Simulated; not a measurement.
An input:

```yaml
crystal:
  lattice:
    - [0.0, 1.9925547369, 1.9925547369]
    - [1.9925547369, 0.0, 1.9925547369]
    - [1.9925547369, 1.9925547369, 0.0]
  atoms:
    - { symbol: Pd, position: [0.0, 0.0, 0.0] }
hamiltonian:
  xc: rpbe
  pseudopotentials:
    kind: paw
    paw:
      Pd: "pseudopotentials/Pd.paw"
basis:
  ecutwfc: 420
  fft_grid_basis: typed
kpoints:
  mp_grid: { grid: [22, 22, 22], shift: [0, 0, 0] }
magnetization:
  spin_polarized: false
scf:
  occupations: { method: fermi_dirac, width: 0.1 }
```

and its output:

```
Engine: dft, x86_64-unknown-linux-gnu
Pseudopotentials: kind: paw
Pseudopotential: Pd, paw, valence charge 18, recommended cutoff 420 eV (normal) 
Functional definition: RPBE
  parameter kappa = 0.804
  parameter beta = 0.06672455060314922
  exchange = rpbe_x(kappa = kappa, mu = beta*pi^2/3)
  correlation = pbe_c(beta = beta)
Crystal: 1 atoms, lattice volume = 15.822 Å³
Basis set: ecut = 420 eV, 331 PW (Γ)
Bands: 13, of which v1, the nominal top of the filled ones, is band 9 counted from 1 (8 counted from 0)
Symmetry: 48 space group operations
Space group: Fm-3m (ITA 225), of the structure as read, at distance tolerance 2.5e-5 Å
k-points: 328 of 10648
Non-local potential: Pd, projectors of the file, l = 0: 2, l = 1: 2, l = 2: 2, l = 3: 1
PAW form: soft (Blöchl's): semilocal exchange-correlation on the pseudo side does not see the compensation charge
PAW frozen core: Pd, regenerated for the run's functional, and the local potential with it (the file was generated under x = pbe(κ = 0.804, μ = 0.2195149727645171), c = pbe(β = 0.06672455060314922))
PAW one-centre angular grid: Pd, 590 points (default); XC on 64 Gauss nodes
Initial density: superposition of atomic densities (neutral atoms: chi_scale 0, normalization atom), corrected by the library's trained network
Initial wavefunctions: pseudopotential atomic-orbital guess
Functional: x = rpbe, c = pbe(β = 0.06672455060314922)
SCF iter   1: F=—  HF=-6980.610646 eV  |F-HF|=—  |Δ(HF+E_count)|=         —  Δρ=7.84e-3  dr2=8.80e-3  ethr=1.77e-3  ⟨swp⟩=5.0  Hψ=24690  notcnv=0
SCF iter   2: F=—  HF=-6980.608600 eV  |F-HF|=—  |Δ(HF+E_count)|=   2.05e-3  Δρ=2.49e-3  dr2=5.73e-4  ethr=4.89e-5  ⟨swp⟩=1.0  Hψ=6936  notcnv=0
SCF iter   3: F=—  HF=-6980.608630 eV  |F-HF|=—  |Δ(HF+E_count)|=   2.94e-5  Δρ=7.26e-4  dr2=3.18e-5  ethr=3.18e-6  ⟨swp⟩=1.3  Hψ=4773  notcnv=0
SCF iter   4: F=—  HF=-6980.608657 eV  |F-HF|=—  |Δ(HF+E_count)|=   2.67e-5  Δρ=7.72e-5  dr2=6.28e-7  ethr=1.77e-7  ⟨swp⟩=2.5  Hψ=7096  notcnv=0
iter 5 did not close the SCF: its close was put off for the readings that it lacked (scf_convergence_deferred on its scf_iter line)
SCF iter   5: F=-6980.608657 eV  HF=-6980.608657 eV  |F-HF|=1.09e-9  |Δ(HF+E_count)|=   2.70e-7  Δρ=6.69e-6  dr2=2.16e-9  ethr=3.49e-9  ⟨swp⟩=2.5  Hψ=6950  notcnv=0
SCF iter   6: F=-6980.608657 eV  HF=-6980.608657 eV  |F-HF|=1.08e-10  |Δ(HF+E_count)|=  7.91e-11  Δρ=9.90e-7  dr2=1.42e-10  ethr=1.20e-11  ⟨swp⟩=1.0  Hψ=12572  notcnv=0
SCF 1 converged in 6 iterations: F = -6980.608657 eV  dr2 = 1.42e-10
SCF converged after 6 iterations
Free energy (F): -6980.608657 eV
Harris-Foulkes:  -6980.608657 eV  (|F-HF|=1.08e-10)
Internal energy: -6980.540326 eV  (E = F + TS)
E sigma→0 (E₀):  -6980.574491 eV
Entropy (-TS):   -0.068331 eV (-68.331 meV/atom)
Fermi energy:    18.152111 eV
--- Per-component energies (eV) ---
  E_band       = -162.418386
  E_kinetic    = 512.785451
  E_local      = -1847.295349  (includes V_loc(G=0)·N_el)
  E_nonlocal   = 216.497256
  E_hartree    = 747.702568
  E_xc         = -168.410277
  E_vxc        = -210.902973  (∫ρ·V_xc dr)
  E_paw        = -3757.894776  (= ΣΔE_a)
  E_vpaw       = -328.907485  (= ΣTr[D̂ρ^β])
  E_aug_tail   = 0.000235  (compensation charges beyond the density's cutoff)
  E_ewald      = -2683.816592
  E_core_change = -0.108841  (= ΣΔE_core)
  E_smearing   = -0.068331  (= −TS)
  E_closure    = 0.000000  (closes the sum)
  Σ components = -6980.608657   (vs F -6980.608657, Δ=0.00e0)
```

Run time: the run behind this took 4.3 s (wall time) on one thread (processor not recorded). The program was a development build.
